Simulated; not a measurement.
**Structures of TePb₃: which is lowest?**

Plane-wave DFT with scalar-relativistic PAW potentials, cutoff 420 eV, Γ-centred meshes chosen by cell and gap, Gaussian smearing with energies taken to zero width. Every cell was relaxed (cell and atoms) in a run of its own, within the symmetry of its start. Functional: PBE.

Relaxed structures (starts from databases or built by putting these elements on another compound's sites):
A. P6/mmm, 4 atoms in the computed cell, a = 5.752 Å, c = 6.174 Å; sites (symmetry × multiplicity) Te 6/mmm × 1, Pb -6m2 × 2 + 6/mmm × 1; start: built
B. Fm-3m, 4 atoms in the computed cell, a = 7.965 Å; sites (symmetry × multiplicity) Te m-3m × 4, Pb -43m × 8 + m-3m × 4; start: built
C. I4/mmm, 4 atoms in the computed cell, a = 4.798 Å, c = 11.139 Å; sites (symmetry × multiplicity) Te 4/mmm × 2, Pb -4m2 × 4 + 4/mmm × 2; start: built

Task: Rank them by energy. Could pressure change the order?

Result:
| structure | group | E − E(lowest) (meV/atom) | V (Å³/atom) | gap on mesh (eV) |
| --- | --- | --- | --- | --- |
| C | I4/mmm | 0.0 | 32.05 | 0.00 |
| B | Fm-3m | 44 | 31.59 | 0.00 |
| A | P6/mmm | 399 | 44.22 | 0.00 |

C is lowest, 44 meV/atom under B. The two lowest differ in volume by under 3 %, too little for a first-order estimate of what pressure does to that pair (other pairs aren't weighed here); with rigid cells even 3 % in favour of the higher one would need about 7 GPa. Other structures may lie lower than all of these, and vibrations aren't counted.

Spin-orbit coupling is left out, which matters for the bands of heavy elements. For Tl, Pb and Bi spin-orbit coupling shifts energies too.

Time and hardware: 3 timed runs behind this (PBE cell relaxation; inputs of 4 atoms) needed 23 s to 3.7 min of wall time each, on one thread of Intel Xeon 6975P-C (Granite Rapids). Launch command: `dft run input.yaml --threads 1 --pin off --max-ram 2560MiB --backend cpu --events-out ev --progress --plain --runs-dir out`. The hosts were shared with other jobs. The program was a development build.
